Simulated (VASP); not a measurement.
# BaZrO₃: self-consistent run

BaZrO₃, Pmm2 (no. 25), 5 atoms in the cell. RevPBE; PAW potentials Ba_sv, Zr_sv, O (PBE set).

The cell is changed on purpose: last atom moved by 0.05 Å along z, cell strained by +1.5% along z.

What the run is for: forces.

## Input

INCAR:
```
  ALGO = Normal
  EDIFF = 1E-8
  EFERMI = MIDGAP
  ENCUT = 840
  GGA = RE
  GGA_COMPAT = F
  ISIF = 2
  ISMEAR = 0
  LASPH = T
  LCHARG = F
  LREAL = F
  LWAVE = F
  NBANDS = 46
  NELM = 120
  PREC = Accurate
  SIGMA = 0.03
```

KPOINTS:
```
Automatic mesh
0
Gamma
  8 8 8
  0 0 0
```

POSCAR:
```
BaZrO3
1.0
    4.1913400000      0.0000000000      0.0000000000
    0.0000000000      4.1913400000      0.0000000000
    0.0000000000      0.0000000000      4.2542101000
Ba Zr O
1 1 3
Direct
    0.0000000000      0.0000000000      0.0000000000
    0.5000000000      0.5000000000      0.5000000000
    0.5000000000      0.5000000000      0.0000000000
    0.5000000000      0.0000000000      0.5000000000
    0.0000000000      0.5000000000      0.5119293600
```

Commands:
```
cat potpaw_PBE.64/Ba_sv/POTCAR potpaw_PBE.64/Zr_sv/POTCAR potpaw_PBE.64/O/POTCAR > POTCAR
mpirun -np 1 vasp_std > vasp.out
```

## Result

- Pressure (GPa): 5.27
- Gap on the mesh (eV): 3.164
- Fermi level (eV): 5.382

Levels at the zone centre (eV from the valence top there):

| 1 | 2 | 3 |
|---|---|---|
| -0.008 | 0.000 | 3.408 |

The largest force is 0.174 eV/A.

VASP 6.6.1 took 682 s on 1 core (Intel Xeon Platinum 8488C (Sapphire Rapids)), a shared host.
